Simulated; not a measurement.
**ScIn₂Sb₃: a bulk modulus from differences**

The cell was found from a proposed guess, not taken from experiment.

Method: DFT PBE, scalar-relativistic, plane waves, PAW. Plane waves to 420 eV, a 12×12×4 mesh through Γ for the 6-atom cell and 0.01 eV Gaussian smearing; no spin polarisation.

```
Sc In Sb
1.0
     4.55635    0.00000    0.00000
    -2.27817    3.94591    0.00000
     0.00000    0.00000   11.14591
Sc In Sb
1 2 3
Direct
  0.00000 0.00000 0.19187
  0.00000 0.00000 0.90087
  0.66667 0.33333 0.55350
  0.33333 0.66667 0.02284
  0.00000 0.00000 0.64785
  0.66667 0.33333 0.30007
```

The cell was set to several volumes, with shape and atoms relaxed at each where symmetry leaves them free. Pressure is positive in compression, and energies count from the lowest row.

| row | V (Å³/atom) | P (GPa) | ΔE (meV/atom) | gap on mesh (eV) |
| --- | --- | --- | --- | --- |
| 1 | 29.391 | 6.71 | 76.1 | 0.00 |
| 2 | 30.393 | 4.70 | 40.4 | 0.00 |
| 3 | 31.395 | ? | ? | ? |
| 4 | 32.397 | 1.32 | 4.0 | 0.04 |
| 5 | 33.399 | -0.01 | 0.0 | 0.08 |
| 6 | 34.401 | -1.14 | 3.7 | 0.09 |
| 7 | 35.403 | -2.09 | 13.9 | 0.05 |
| 8 | 36.738 | -3.13 | 35.8 | 0.00 |

Task: Find B = −V·ΔP/ΔV from rows 4 and 6 and from rows 1 and 2, and from the two its slope B′ and its value B0 at zero pressure.

Result: Rows 4 and 6 give −(32.397 + 34.401)/2 × (-1.14 − (1.32))/(34.401 − 32.397) = 41.0 GPa at a mean pressure of 0.09 GPa. Rows 1 and 2 give −(29.391 + 30.393)/2 × (4.70 − (6.71))/(30.393 − 29.391) = 60.0 GPa at a mean pressure of 5.71 GPa. So B′ = (60.0 − 41.0)/(5.71 − (0.09)) = 3.38 and B0 = 41.0 − 3.38 × (0.09) = 40.7 GPa. A third-order Birch–Murnaghan fit to all the energies gives B0 = 40.6 GPa and B′ = 4.3.

Task: Estimate the pressure and energy of row 3.

Result: From row 5, V0 = 33.399 × (1 + (-0.01)/40.7) = 33.391 Å³/atom. Murnaghan's form P = (B0/B′)·[(V0/V)^B′ − 1] gives (40.7/3.38) × [(33.391/31.395)^3.38 − 1] = 2.79 GPa; the computed pressure is 2.87 GPa, so the estimate is off by -0.08 GPa. The work of compression from row 4, with the mean of the two pressures, gives ΔE = 4.0 + (2.79 + 1.32)/2 × (32.397 − 31.395)/160.2 × 1000 = 16.9 meV/atom (1 eV/Å³ = 160.2 GPa); the computed value is 16.9 meV/atom. It has no gap on its mesh.

These runs have no spin–orbit coupling, which can matter for Sb. Small gaps are read on the mesh alone, and bands can cross between its points. All volumes keep the k mesh of the relaxed cell. A later test with randomly moved atoms came back to the same energy, though modes that don't fit the test's cell weren't probed.

Wall-clock times with 6 atoms in the input, where recorded: PBE cell relaxation (2 runs), 21 s to 2 min each; PBE fixed-volume relaxation (7 runs), 82 s to 2 min each. They ran on one thread of AMD EPYC 9R45 (Zen 5). Launch command: `dft run input.yaml --threads 1 --pin off --max-ram 2560MiB --backend cpu --events-out ev --progress --plain --runs-dir out`. Each time covers all that its run computed. The hosts were shared, and the program was a development build.
